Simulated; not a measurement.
# From a trial cell to the properties of NaGdSe₂ (NaFeO2-type structure)

Method: PBE+U (U_eff = 6 eV on Gd 4f), scalar-relativistic; collinear spin; PAW, 420 eV, 6×6×6 k-mesh, Gaussian smearing of 0.05 eV; PAW files: the program's generated set soft_2.

This is a trial structure made by placing the elements on a prototype's sites, so it needn't be the stable form.

The first cell:

```
CELL_PARAMETERS angstrom
2.07712 1.19922 7.54073
-2.07712 1.19922 7.54073
0.00000 -2.39845 7.54073
ATOMIC_POSITIONS crystal
Na 0.50000 0.50000 0.50000
Gd 0.00000 0.00000 0.00000
Se 0.26670 0.26670 0.26670
Se 0.73330 0.73330 0.73330
```

Moments typed, the run going on from the state of an earlier one (μB, in the order of the atoms): 0.0, 7.0, 0.0, 0.0.

The first steps of the search for zero pressure:

| run | level | k-mesh | kind | V (Å³/atom) | P (GPa) | gap on the mesh (eV) | largest moment (μB) |
| --- | --- | --- | --- | --- | --- | --- | --- |
| 1 | PBE+U | 6×6×6 | fixed cell | 28.18 | 2.0 | 1.75 | 6.99 |
| 2 | PBE+U | 6×6×6 | shape and atoms relaxed, volume fixed | 28.18 | -1.7 | 1.69 | 7.02 |

(1) At which volume does PBE+U reach zero pressure?

Answer:

(1) 26.67 Å³/atom, about 5.3 % under the start.

The steps that followed:

| run | level | k-mesh | kind | V (Å³/atom) | P (GPa) | E − E(final) (meV/atom) | gap on the mesh (eV) | largest moment (μB) |
| --- | --- | --- | --- | --- | --- | --- | --- | --- |
| 3 | PBE+U | 6×6×6 | shape and atoms relaxed, volume fixed | 27.85 | -1.4 | – | 1.66 | 7.01 |
| 4 | PBE+U | 6×6×6 | shape and atoms relaxed, volume fixed | 26.61 | 0.1 | – | 1.57 | 7.01 |
| 5 | PBE+U | 6×6×6 | shape and atoms relaxed, volume fixed | 26.61 | 0.1 | 0.0 | 1.57 | 7.01 |
| 6 | PBE+U | 6×6×6 | shape and atoms relaxed, volume fixed | 26.72 | -0.1 | 0.0 | 1.58 | 7.01 |
| 7 | PBE+U | 6×6×6 | shape and atoms relaxed, volume fixed | 26.67 | 0.0 | 0.0 | 1.58 | 7.01 |

The final structure (symmetry read at 0.01 Å). Symmetry: R-3m, No. 166, trigonal system. The conventional cell has a = 4.193 Å, b = 4.193 Å, c = 21.019 Å, α = 90.00°, β = 90.00°, γ = 120.00°. Na (site symmetry -3m) is surrounded by 6 Se at 3.07 Å. Gd (site symmetry -3m) is surrounded by 6 Se at 2.91 Å. Around Se (site symmetry 3m) lie 3 Gd at 2.91 Å and 3 Na at 3.07 Å. (Neighbours are counted to 15 % beyond the shortest distance.)

- Of 4 converged starts of the open shells, 4 reached the lowest state found.
- Among 6 magnetic starts the lowest energy, to 0.5 meV/atom, came from: ferromagnetic; antiferromagnetic, doubled cell, propagation vector (0, 0, 1/2); antiferromagnetic, doubled cell, propagation vector (0, 1/2, 1/2); antiferromagnetic, doubled cell, propagation vector (1/2, 1/2, 1/2); small parallel starting moments. The next state (no spin polarisation) lies 2323.1 meV/atom higher.
- At the final geometry the gap, band path included, is 1.58 eV and the site spin moments are Gd 7.01 μB.
- The equation of state gives B0 = 36 GPa and B0′ = 4.6.
- The runs in the table took roughly 7 core-minutes.

No spin–orbit coupling, a notable omission for heavy elements. The run wasn't fully tested for a lower electronic state. Site moments are of spin, integrated over atomic spheres.
